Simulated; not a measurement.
input.yaml:

```yaml
crystal:
  lattice:
    - [4.740246551, 0.0, 0.0]
    - [0.0, 4.740246551, 0.0]
    - [0.0, 0.0, 4.740246551]
  atoms:
    - { symbol: Ba, position: [0.0, 0.0, 0.0] }
    - { symbol: Ge, position: [0.0, 0.5, 0.5] }
    - { symbol: Ge, position: [0.5, 0.5, 0.0] }
    - { symbol: Ge, position: [0.5, 0.0, 0.5] }
basis:
  ecutwfc: 420
  ecutrho_ratio: 4
kpoints:
  mp_grid: { grid: [8, 8, 8] }
hamiltonian:
  xc: pbe
scf:
  occupations: { method: gaussian, width: 0.05 }
output:
  forces: true
  stress: true
  eigenvalues: true
```

Launched as:
```sh
dft run input.yaml --threads 2 --pin off --max-ram 2662MiB --backend cpu --events-out ev --progress --plain --runs-dir out
```

The cell came from substitution into a structure type; whether the compound takes it is for experiment to say.

Problem. Predict the main results.

Solution. Pressure -2.7 GPa, gap on the mesh zero (metallic) (PBE, scalar-relativistic).

Output, machine lines left out:

```
Pseudopotentials: kind: paw
Pseudopotential: Ba, paw, valence charge 10, recommended cutoff 420 eV (normal), Ba.paw
Pseudopotential: Ge, paw, valence charge 14, recommended cutoff 420 eV (normal), Ge.paw
Crystal: 4 atoms, lattice volume = 106.513 Å³
Basis set: ecut = 420 eV, 2103 PW (Γ), exchange–correlation on 64×64×64 points (8 copies of the dense FFT grid, shifted against one another)
Bands: 32, of which v1, the nominal top of the filled ones, is band 26 counted from 1 (25 counted from 0)
Symmetry: 48 space group operations
Space group: Pm-3m (ITA 221), of the structure as read, at distance tolerance 4.7e-5 Å
k-points: 35 of 512
Initial density: superposition of atomic densities (neutral atoms: chi_scale 0, normalization atom), corrected by the library's trained network
Initial wavefunctions: pseudopotential atomic-orbital guess
Functional: x = pbe(κ = 0.804, μ = 0.21951), c = pbe(β = 0.06672)
```

SCF trace (energy estimate counted from the last row):
| iteration | ΔE (eV) | density residual (eV) |
| --- | --- | --- |
| 1 | -1.5e-04 | 1.37e-3 |
| 2 | 8.1e-05 | 8.96e-4 |
| 3 | -2.2e-05 | 1.05e-4 |
| 4 | 1.0e-04 | 2.11e-5 |
| 5 | -2.0e-06 | 7.21e-6 |
| 6 | 0.000 | 2.24e-7 |
| 7 | 0.000 | 1.77e-8 |

```
SCF 1 converged in 7 iterations: F = -18834.686727 eV  dr2 = 1.77e-8
SCF converged after 7 iterations
Free energy (F): -18834.686727 eV
E sigma→0 (E₀):  -18834.685778 eV
Entropy (-TS):   -0.001898 eV (-0.474 meV/atom)
Fermi energy:    8.711905 eV
--- Per-component energies (eV) ---
  E_band       = -466.132629
  E_kinetic    = 496.024262
  E_local      = -7449.920627  (includes V_loc(G=0)·N_el)
  E_nonlocal   = 1301.570714
  E_hartree    = 3233.659836
  E_xc         = -392.687500
  E_vxc        = -326.316446  (∫ρ·V_xc dr)
  E_paw        = -11274.697966  (= ΣΔE_a)
  E_vpaw       = -954.816729  (= ΣTr[D̂ρ^β])
  E_aug_tail   = 0.001126  (compensation charges beyond the density's cutoff)
  E_ewald      = -4748.634674
  E_smearing   = -0.001898  (= −TS)
--- Forces (eV/Å), atoms counted from 1 ---
  atom   1  Ba     0.00000000     0.00000000     0.00000000
  atom   2  Ge     0.00000000     0.00000000     0.00000000
  atom   3  Ge     0.00000000     0.00000000     0.00000000
  atom   4  Ge     0.00000000     0.00000000     0.00000000
--- Stress (GPa, compression-positive) ---
       -2.678438       0.000000       0.000000
        0.000000      -2.678438       0.000000
        0.000000       0.000000      -2.678438
  P = ⅓ Tr σ = -2.6784 GPa (-26.784 kbar)
```

Run time: 2.8 s on 2 threads of Arm Neoverse V2, with other jobs on the host, peak memory 0.41 GiB.

For elements this heavy, spin–orbit coupling would shift levels and gaps; it isn't included here.
